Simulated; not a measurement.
LiF in the zincblende structure at its r2SCAN geometry, run in a plane-wave code at 3 levels of theory. Note: simulated data, non-magnetic, for a generated structure that need not be the stable one.

The LDA input:
```yaml
crystal:
  lattice:
    - [0.0, 2.1446105349, 2.1446105349]
    - [2.1446105349, 0.0, 2.1446105349]
    - [2.1446105349, 2.1446105349, 0.0]
  atoms:
    - { symbol: Li, position: [0.0, 0.0, 0.0] }
    - { symbol: F, position: [0.25, 0.25, 0.25] }
kpoints:
  mp_grid: { grid: [10, 10, 10] }
  band_path:
    path:
      - [0.0, 0.0, 0.0]
      - [-0.5, -0.5, 0.0]
      - [-0.375, -0.375, 0.25]
      - [-0.375, 0.0, 0.375]
      - [0.0, 0.0, 0.5]
      - [-0.5, -0.25, 0.25]
    npoints: 1
hamiltonian:
  xc: lda
scf:
  occupations: { method: fixed }
  n_extra_bands: 4
output:
  forces: true
  stress: true
  eigenvalues: true
  write_density: true
  write_potential: true
  elf: true
  volumetric_format: npy
```

Main results, then, where recorded, the levels near the gap in eV from the Fermi energy (columns number the bands from 0), one row a point of the path (Γ, X, U, K, L, W):
```
Crystal: 2 atoms, lattice volume = 19.728 Å³
Symmetry: 24 space group operations
Space group: F-43m (ITA 216)
```
```
Basis set: ecut = 420 eV, 387 PW (Γ)
k-points: 47 of 1000 (time reversal used)
SCF converged after 6 iterations
Free energy (F): -998.567930 eV
Fermi energy:    -1.278812 eV
--- Stress (GPa, compression-positive) ---
       -3.419051       0.000000       0.000000
        0.000000      -3.419051       0.000000
        0.000000       0.000000      -3.419051
  P = ⅓ Tr σ = -3.4191 GPa (-34.191 kbar)
```
```tsv
band_0	band_1	band_2	band_3	band_4	band_5	band_6	band_7
-39.145	-18.926	0.000	0.000	0.000	7.616	19.038	19.038
-39.085	-18.689	-1.442	-0.834	-0.834	10.177	15.590	19.079
-39.086	-18.689	-1.599	-0.965	-0.647	11.380	14.682	18.455
-39.086	-18.689	-1.599	-0.965	-0.647	11.380	14.682	18.455
-39.100	-18.742	-2.069	-0.269	-0.269	11.600	14.640	18.696
-39.085	-18.684	-1.515	-1.018	-0.779	11.699	15.213	16.423
```

The LDA gap is direct at Γ: 7.62 eV.

PBE0. Against the first input these blocks differ (the band path and keys that only write files left aside):
```yaml
kpoints:
  mp_grid: { grid: [8, 8, 8] }
hamiltonian:
  xc: pbe0
```

```
Basis set: ecut = 420 eV, 387 PW (Γ)
k-points: 29 of 512 (time reversal used)
hybrid outer 1: dexx = +3.133e-3 eV, tail = 5.05e-6 eV
hybrid outer 2: dexx = +1.010e-7 eV, tail = 6.76e-9 eV, Δε = 1.36e-3 eV
hybrid SCF converged: 2 outer / 9 inner (+2 warm-up)
Free energy (F): -1016.233535 eV
Fermi energy:    -2.997852 eV
--- Stress (GPa, compression-positive) ---
        0.848111       0.000000       0.000000
        0.000000       0.848111       0.000000
        0.000000       0.000000       0.848111
  P = ⅓ Tr σ = 0.8481 GPa (8.481 kbar)
```
```tsv
band_0	band_1	band_2	band_3	band_4	band_5	band_6	band_7
-42.330	-20.901	0.000	0.000	0.000	10.878	22.855	22.855
-42.276	-20.657	-1.492	-0.843	-0.843	13.592	19.172	23.015
-42.277	-20.658	-1.600	-1.002	-0.655	14.823	18.283	22.206
-42.277	-20.658	-1.600	-1.002	-0.655	14.823	18.283	22.206
-42.289	-20.712	-2.075	-0.278	-0.278	15.094	18.143	22.441
-42.276	-20.652	-1.523	-1.001	-0.829	15.144	18.824	20.146
```

With PBE0 the gap is 10.88 eV and direct, at Γ. The mean pressure is +0.8 GPa (compression positive), so PBE0 would enlarge the cell's volume. The stress of a hybrid is loosely converged here.

Question: Another run on the same cell gave
```
Basis set: ecut = 420 eV, 387 PW (Γ)
k-points: 29 of 512 (time reversal used)
hybrid outer 1: dexx = +1.468e-1 eV, tail = 1.05e-3 eV
hybrid outer 2: dexx = +4.528e-5 eV, tail = 4.30e-6 eV, Δε = 8.78e-3 eV
hybrid outer 3: dexx = +3.230e-7 eV, tail = 4.28e-8 eV, Δε = 2.35e-3 eV, ΔF = 2.31e-18 eV/Å
hybrid SCF converged: 3 outer / 16 inner (+2 warm-up)
Free energy (F): -1006.245757 eV
Fermi energy:    -8.446800 eV
--- Stress (GPa, compression-positive) ---
        0.128890       0.000000       0.000000
        0.000000       0.128890       0.000000
        0.000000       0.000000       0.128890
  P = ⅓ Tr σ = 0.1289 GPa (1.289 kbar)
```
```tsv
band_0	band_1	band_2	band_3	band_4	band_5	band_6	band_7
-48.575	-25.444	0.000	0.000	0.000	19.955	32.899	32.899
-48.516	-25.176	-1.663	-0.921	-0.921	22.644	28.754	33.326
-48.517	-25.178	-1.720	-1.116	-0.718	23.944	27.928	32.314
-48.517	-25.178	-1.720	-1.116	-0.718	23.944	27.928	32.314
-48.530	-25.237	-2.217	-0.311	-0.311	24.521	27.642	32.256
-48.516	-25.172	-1.652	-1.050	-0.950	24.261	28.467	30.107
```
Which level of theory and mesh gave it?

Answer: It is Hartree-Fock, judged by the exchange loop and the size of the gap (a near hybrid could fit too), on 8×8×8; the blocks that differ from the first input, but for the band path:
```yaml
kpoints:
  mp_grid: { grid: [8, 8, 8] }
hamiltonian:
  xc: hf
```
Hartree-Fock gives a direct gap of 19.95 eV at Γ. The mean stress, +0.1 GPa, is small, and the program warns that its thresholds are loose for a hybrid's stress.

Small level splittings and stresses of the hybrids carry the error of their coarser meshes.

Totals of different functionals can't be compared.

The meshes of the hybrids are coarse, so their gaps aren't converged to the digits shown.

Time and hardware: 6 timed runs behind this (inputs of 2 atoms) took 1.6 to 27 s of wall time each (median 7.3 s), on 2 threads (processor not recorded). Of these: LDA single point, 1.6 s; PBE band structure, 1.7 s; r2SCAN relaxation, 6.9 s; PBE relaxation, 7.8 s; PBE0 single point, 23 s. Launch command: `dft run input.yaml --threads 2 --pin off --max-ram 2211MiB --backend cpu --events-out ev --progress --plain --runs-dir out`. This isn't a like-for-like benchmark. The program was a development build.
